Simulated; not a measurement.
Relaxed sheet of Sc2NF2 (a trial structure of the M2XT2 hcp type):

```xyz
5
Lattice="3.1098 0.0000 0.0000 -1.5549 2.6932 0.0000 0.0000 0.0000 34.0000" Properties=species:S:1:pos:R:3 pbc="T T F"
Sc    0.0000    1.7955   18.2744
Sc    1.5549    0.8977   15.7256
N     0.0000    0.0000   17.0000
F     0.0000    0.0000   19.5636
F     0.0000    0.0000   14.4364
```

These are results of DFT PBE+D3(BJ), scalar-relativistic, plane waves, PAW, not measurements. Plane waves to 420 eV, a k mesh through Γ of 15×15×1 on the computed 5-atom cell and Gaussian smearing (0.10 eV); no spin polarisation. No periodic images along c.

Atoms relax at each strain; stress is positive in compression. Unstrained: gap none (metal or semimetal), thickness 5.127 Å.

Question: How does it respond to biaxial strain of -4, -2, +2, +4, +7 %?

Answer:
| strain (%) | ΔE (meV/cell) | σxx (N/m) | σyy (N/m) | gap | thickness (Å) |
| --- | --- | --- | --- | --- | --- |
| -4 | 222.2 | 11.48 | 11.48 | none (metal or semimetal) | 5.213 |
| -2 | 53.6 | 5.35 | 5.35 | none (metal or semimetal) | 5.166 |
| +2 | 50.0 | -4.58 | -4.58 | none (metal or semimetal) | 5.092 |
| +4 | 192.8 | -8.52 | -8.52 | none (metal or semimetal) | 5.063 |
| +7 | 558.1 | -13.29 | -13.29 | none (metal or semimetal) | 5.029 |

Spin polarisation was left out, and a magnetic state may lie lower.

Wall-clock times with 5 atoms in the input, where recorded: PBE+D3(BJ) cell relaxation, 41 s; PBE+D3(BJ) relaxation (5 runs), 71 s to 1.7 min each. They ran on one thread (processor not recorded). The times give a sense of scale, and aren't a controlled comparison. The program was a development build.
